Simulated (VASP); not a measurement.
Wanted: the native input for a VASP 6.6.1 run.

```
Task                   : single point
Functional             : PBE
Potentials or basis    : VASP PAW PBE potentials, release 64 (Ge_d, S)
Cutoff                 : 520 eV
k mesh                 : 8 × 8 × 8
Occupations            : fermi-dirac, width 0.02 eV
Spin                   : no spin polarisation
Dipole correction      : no
Further INCAR settings : ALGO = Normal; EDIFF = 1e-06; NBANDS = 17
```

The structure of GeS lies in POSCAR:

```
GeS
1.0
   -0.0637672565      2.9631594750      2.9631594750
    2.9631594750     -0.0637672565      2.9631594750
    2.9631594750      2.9631594750     -0.0637672565
Ge S
1 1
Direct
   -0.0024979943     -0.0024979943     -0.0024979943
    0.2524979943      0.2524979943      0.2524979943
```

The cell was built by a generator and needn't be a form met in nature.

The cell isn't the ideal one: shear_111 strain -3.2%.

These files were run (other wordings do the same):

INCAR

```
PREC = Accurate ; ENCUT = 520
EDIFF = 1E-6 ; ISMEAR = -1
SIGMA = 0.02 ; LREAL = False
LASPH = True ; NELM = 100
ALGO = Normal ; ISIF = 2
LWAVE = False ; LCHARG = False
GGA = PE ; NBANDS = 17
```

KPOINTS

```
Automatic mesh
0
Gamma
  8 8 8
```

Potentials or basis: VASP PAW PBE potentials, release 64 (Ge_d, S).

The run is started by

```bash
$ cat potpaw_PBE.64/Ge_d/POTCAR potpaw_PBE.64/S/POTCAR > POTCAR
$ mpirun -np 1 vasp_std > vasp.out
```

It gave:

| Item | Value |
| --- | --- |
| Pressure | 2.2 GPa |
| Band gap on the k mesh | none (metal or under the smearing width) |

Wall time 34 s on 1 thread of Intel(R) Xeon(R) Platinum 8488C (Sapphire Rapids), on a shared host, peak memory 0.2 GiB.
